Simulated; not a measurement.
input.yaml

```yaml
crystal:
  lattice:
    - [3.7476336268, 0.0, 0.0]
    - [-1.8738168134, 3.2455459249, 0.0]
    - [0.0, 0.0, 6.0460101529]
  atoms:
    - { symbol: Ho, position: [0.3333333333, 0.6666666667, 0.25], spin: 3.607 }
    - { symbol: Ho, position: [0.6666666667, 0.3333333333, 0.75], spin: 3.607 }
hamiltonian:
  xc: revpbe
  pseudopotentials:
    kind: paw
    paw:
      Ho: "pseudopotentials/Ho.paw"
basis:
  ecutwfc: 420
  fft_grid_basis: typed
kpoints:
  mp_grid: { grid: [13, 13, 7], shift: [0, 0, 0] }
magnetization:
  spin_polarized: true
scf:
  occupations: { method: fermi_dirac, width: 0.05 }
```

Output

```
Warning: where this run starts from atoms, the 4f shell of Ho (site 0, from 0) starts with a moment of 3.52 μB, by Hund's first rule and in the place of the 3.61 μB that the deck gives it, the electrons of either spin spread evenly over its orbitals. The first iterations hold it so, then one of them chooses the order of the orbitals in the run's own bands; that SCF has its whole band count from the start. From atoms the spins of two such shells start parallel, and a state with them opposed can lie lower; the other sense is tried behind the close alone, where the run goes by scf.lower_state_search: standard or full and nothing bars that. To start from spheres of the given moment, with no order chosen, type scf.initial_density.shell_occupations: []
Warning: where this run starts from atoms, the 4f shell of Ho (site 1, from 0) starts with a moment of 3.52 μB, by Hund's first rule and in the place of the 3.61 μB that the deck gives it, the electrons of either spin spread evenly over its orbitals. The first iterations hold it so, then one of them chooses the order of the orbitals in the run's own bands; that SCF has its whole band count from the start. From atoms the spins of two such shells start parallel, and a state with them opposed can lie lower; the other sense is tried behind the close alone, where the run goes by scf.lower_state_search: standard or full and nothing bars that. To start from spheres of the given moment, with no order chosen, type scf.initial_density.shell_occupations: []
Engine: dft, x86_64-unknown-linux-gnu
Pseudopotentials: kind: paw
Pseudopotential: Ho, paw, valence charge 21, recommended cutoff 420 eV (normal) 
Functional definition: revPBE
  parameter kappa = 1.245
  parameter beta = 0.06672455060314922
  exchange = pbe_x(kappa = kappa, mu = beta*pi^2/3)
  correlation = pbe_c(beta = beta)
Crystal: 2 atoms, lattice volume = 73.538 Å³
Basis set: ecut = 420 eV, 1437 PW (Γ)
Bands: 30, of which v1, the nominal top of the filled ones, is band 21 counted from 1 (20 counted from 0)
Symmetry: 24 space group operations
Space group: P63/mmc (ITA 194), of the structure as read, at distance tolerance 4.2e-5 Å
Magnetic group: BNS 194.263 (UNI 1493), of the structure as read, at distance tolerance 4.2e-5 Å
k-points: 84 of 1183
Non-local potential: Ho, projectors of the file, l = 0: 3, l = 1: 2, l = 2: 2, l = 3: 3
PAW form: soft (Blöchl's): semilocal exchange-correlation on the pseudo side does not see the compensation charge
PAW frozen core: Ho, regenerated for the run's functional, and the local potential with it (the file was generated under x = pbe(κ = 0.804, μ = 0.2195149727645171), c = pbe(β = 0.06672455060314922))
PAW one-centre angular grid: Ho, 590 points (default); XC on 64 Gauss nodes
Initial density: superposition of atomic densities (chi_scale 0.1, normalization cell)
Initial wavefunctions: pseudopotential atomic-orbital guess
Functional: x = revpbe(κ = 1.245, μ = 0.2195149727645171), c = pbe(β = 0.06672455060314922)
SCF iter   1: F=—  HF=-22653.756729 eV  |F-HF|=—  |Δ(HF+E_count)|=         —  Δρ=1.45e-2 (↑4.51e-3 ↓1.45e-2)  dr2=2.00e-1  dr2_m=3.57e-2  M=7.012 μB ∫|m|=7.064 μB  β_m=0.30  ethr=3.10e-3  ⟨swp⟩=5.3  Hψ=18460  notcnv=0  defer=36
spin=Collinear: Kerker preconditioning applied to the charge; magnetization (m = ρ↑ − ρ↓) channel mixes plain (no charge-response kernel on spin).
SCF iter   2: F=—  HF=-22653.592965 eV  |F-HF|=—  |Δ(HF+E_count)|=   1.64e-1  Δρ=8.92e-3 (↑4.42e-3 ↓8.92e-3)  dr2=8.90e-2  dr2_m=1.85e-2  M=6.977 μB ∫|m|=7.057 μB  β_m=0.60  ethr=4.77e-4  ⟨swp⟩=3.5  Hψ=9826  notcnv=0  defer=21
SCF iter   3: F=—  HF=-22653.696465 eV  |F-HF|=—  |Δ(HF+E_count)|=   1.04e-1  Δρ=6.15e-3 (↑3.21e-3 ↓6.15e-3)  dr2=6.59e-2  dr2_m=1.99e-3  M=6.888 μB ∫|m|=7.108 μB  β_m=0.50  ethr=2.12e-4  ⟨swp⟩=2.8  Hψ=9042  notcnv=0  defer=21
SCF iter   4: F=—  HF=-22653.597791 eV  |F-HF|=—  |Δ(HF+E_count)|=   9.87e-2  Δρ=1.81e-3 (↑1.38e-3 ↓1.81e-3)  dr2=5.22e-3  dr2_m=5.44e-4  M=6.818 μB ∫|m|=7.105 μB  β_m=0.75  ethr=1.57e-4  ⟨swp⟩=3.4  Hψ=10822  notcnv=0  defer=21
...
SCF iter  16: F=—  HF=-22655.057671 eV  |F-HF|=—  |Δ(HF+E_count)|=   2.27e-5  Δρ=3.81e-5 (↑9.43e-6 ↓3.81e-5)  dr2=1.00e-6  dr2_m=2.08e-7  M=7.156 μB ∫|m|=7.163 μB  β_m=1.00  ethr=2.00e-9  ⟨swp⟩=3.9  Hψ=28017  notcnv=0  defer=58
SCF iter  17: F=—  HF=-22655.057668 eV  |F-HF|=—  |Δ(HF+E_count)|=   2.33e-6  Δρ=2.17e-5 (↑2.12e-5 ↓2.17e-5)  dr2=1.76e-7  dr2_m=2.77e-7  M=7.174 μB ∫|m|=7.180 μB  β_m=1.00  ethr=2.00e-9  ⟨swp⟩=3.8  Hψ=30180  notcnv=0  defer=58
SCF iter  18: F=—  HF=-22655.057675 eV  |F-HF|=—  |Δ(HF+E_count)|=   6.99e-6  Δρ=9.93e-6 (↑4.68e-6 ↓9.93e-6)  dr2=6.52e-8  dr2_m=1.81e-8  M=7.163 μB ∫|m|=7.170 μB  β_m=1.00  ethr=4.20e-10  ⟨swp⟩=4.0  Hψ=28453  notcnv=0  defer=58
SCF iter  19: F=—  HF=-22655.057676 eV  |F-HF|=—  |Δ(HF+E_count)|=   4.58e-7  Δρ=5.06e-6 (↑4.32e-6 ↓5.06e-6)  dr2=2.77e-8  dr2_m=5.61e-9  M=7.161 μB ∫|m|=7.168 μB  β_m=1.00  ethr=1.55e-10  ⟨swp⟩=3.2  Hψ=25969  notcnv=0  defer=58
SCF iter  20: F=—  HF=-22655.057676 eV  |F-HF|=—  |Δ(HF+E_count)|=   3.23e-8  Δρ=6.58e-6 (↑2.73e-6 ↓6.58e-6)  dr2=3.04e-8  dr2_m=6.86e-9  M=7.160 μB ∫|m|=7.166 μB  β_m=1.00  ethr=6.61e-11  ⟨swp⟩=2.9  Hψ=22986  notcnv=0  defer=58
SCF iter  21: F=—  HF=-22655.057676 eV  |F-HF|=—  |Δ(HF+E_count)|=   2.38e-7  Δρ=4.08e-6 (↑1.19e-6 ↓4.08e-6)  dr2=3.50e-9  dr2_m=2.87e-9  M=7.161 μB ∫|m|=7.167 μB  β_m=1.00  ethr=6.61e-11  ⟨swp⟩=2.4  Hψ=21107  notcnv=0  defer=58
SCF iter  22: F=-22655.057676 eV  HF=-22655.057676 eV  |F-HF|=3.26e-8  |Δ(HF+E_count)|=   1.44e-7  Δρ=3.64e-6 (↑7.02e-7 ↓3.64e-6)  dr2=2.54e-9  dr2_m=2.32e-9  M=7.161 μB ∫|m|=7.167 μB  ethr=8.34e-12  ⟨swp⟩=2.3  Hψ=38697  notcnv=0
SCF 2 converged in 22 iterations: F = -22655.057676 eV  dr2 = 2.54e-9
SCF converged after 22 iterations
Magnetization: 7.1609 μB (24.5805 up, 17.4195 down)
Absolute magnetization: 7.1591 μB (∫|ρ↑−ρ↓|, with the PAW one-centre terms)
Spin contamination: 0.0852 ħ² per cell (⟨S²⟩ above its minimum at these occupations)
Per-site moments (μB) at R_I (Å): [(3.526489414528185, 1.5334875787388604), (3.5264894145281853, 1.5334875787388604)]
Free energy (F): -22655.057676 eV
Harris-Foulkes:  -22655.057676 eV  (|F-HF|=3.26e-8)
Internal energy: -22654.982048 eV  (E = F + TS)
E sigma→0 (E₀):  -22655.019862 eV
Entropy (-TS):   -0.075629 eV (-37.814 meV/atom)
Fermi energy:    10.533993 eV
--- Per-component energies (eV) ---
  E_band       = -62.864859
  E_kinetic    = 727.679908
  E_local      = -8258.645563  (includes V_loc(G=0)·N_el)
  E_nonlocal   = 1274.563637
  E_hartree    = 3534.858885
  E_xc         = -383.417673
  E_vxc        = -438.011529  (∫ρ·V_xc dr)
  E_paw        = -14034.458419  (= ΣΔE_a)
  E_vpaw       = -438.173498  (= ΣTr[D̂ρ^β])
  E_aug_tail   = 0.000073  (compensation charges beyond the density's cutoff)
  E_ewald      = -5515.356892
  E_core_change = -0.206004  (= ΣΔE_core)
  E_smearing   = -0.075629  (= −TS)
  E_closure    = 0.000000  (closes the sum)
  Σ components = -22655.057676   (vs F -22655.057676, Δ=0.00e0)
--- Band table (eV; the first three rows and the last of 400) ---
  k-point 0 ↑: bands = ["-37.6561", "-37.6306", "-12.8918", "-12.5669", "-12.5669", "-12.5095", "-12.5095", "-12.4847", "5.6188", "7.5986", "7.5986", "7.6020", "7.6159", "7.6159", "7.6163", "8.0776", "8.1076", "8.4307", "8.4701", "8.5120", "8.5120", "8.5220", "8.5220", "8.6774", "11.0433", "12.7285", "12.7285", "12.8208", "13.2987", "13.2987"]
  k-point 1 ↑: bands = ["-37.6548", "-37.6318", "-12.8725", "-12.5641", "-12.5641", "-12.5124", "-12.5124", "-12.5058", "5.7403", "7.5994", "7.5994", "7.6018", "7.6152", "7.6152", "7.6161", "8.0725", "8.1112", "8.4044", "8.4702", "8.5126", "8.5126", "8.5215", "8.5228", "8.5228", "11.0606", "12.6736", "12.6736", "12.6905", "13.2011", "13.2011"]
  k-point 2 ↑: bands = ["-37.6513", "-37.6354", "-12.8181", "-12.5644", "-12.5561", "-12.5561", "-12.5204", "-12.5204", "6.0927", "7.6013", "7.6015", "7.6015", "7.6133", "7.6133", "7.6157", "7.9604", "8.0790", "8.1186", "8.4394", "8.4785", "8.5146", "8.5146", "8.5239", "8.5239", "11.1899", "12.3475", "12.6074", "12.6074", "12.9829", "12.9829"]
  k-point 199 ↓: bands = ["-36.0741", "-36.0716", "-11.7076", "-11.6781", "-11.6474", "-11.5683", "-11.5260", "-11.4925", "9.9393", "10.0565", "10.1075", "10.1291", "10.1361", "10.1609", "10.2379", "10.4589", "10.5298", "10.5552", "10.5804", "10.6546", "11.4338", "11.4519", "11.5042", "11.5061", "11.5355", "11.5949", "12.1407", "12.1556", "13.3349", "15.7856"]
```

The f occupation was not exhaustively searched.

Run time: the run behind this (2 atoms in its input) took 50 s (wall time) on 4 threads (processor not recorded). The program was a development build.
